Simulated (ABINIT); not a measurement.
Crystal: ReS2.

```
Re S
1.0
     4.11344    0.00000    0.00000
     0.00000    4.11344    0.00000
     0.00000    0.00000    2.94188
Re S
1 2
Cartesian
  0.0000 0.0000 0.0000
  2.0567 0.0000 1.4709
  0.0000 2.0567 1.4709
```

The cell was built by a generator and needn't be a form met in nature.

* Program: ABINIT 10.8.3 (patched build)
* Task: single point
* Functional: PBE
* Potentials or basis: JTH PAW PBE v2.0
* Cutoff: 599 eV
* k mesh: 7 × 7 × 9
* Occupations: fermi-dirac, width 0.05 eV
* Spin: no spin polarisation

On this cell: pressure 0.1 GPa; largest force under 0.003 eV/Å; band gap on the k mesh none (metal or under the smearing width).

The same run follows on a disturbed copy (atoms moved at random, drawn with an rms of 0.05 Å):

```
Re S
1.0
     4.11344    0.00000    0.00000
     0.00000    4.11344    0.00000
     0.00000    0.00000    2.94188
Re S
1 2
Direct
  0.99447 0.00286 0.00844
  0.49531 0.00230 0.49663
  0.99894 0.50950 0.50190
```

What changes?

The energy (extrapolated to zero smearing) moves by -0.7 meV/atom; pressure 0.2 GPa; largest force 0.185 eV/Å; band gap on the k mesh none (metal or under the smearing width).

Forces on the atoms (eV/Å):
```
Re  -0.138 -0.123  0.008
S    0.062  0.064 -0.078
S    0.076  0.059  0.071
```

Stress tensor (GPa, compression positive):
```
-0.16  0.01  0.02
 0.01 -0.15 -0.05
 0.02 -0.05  0.84
```

Of two timed runs behind this (PBE single point; inputs of 3 atoms), the shorter took 50 s of wall time and the longer 3.6 min, on one thread of Arm Neoverse V1. Launch command: `abinit run.abi > log 2>&1`. The hosts were shared, so the times are rough.
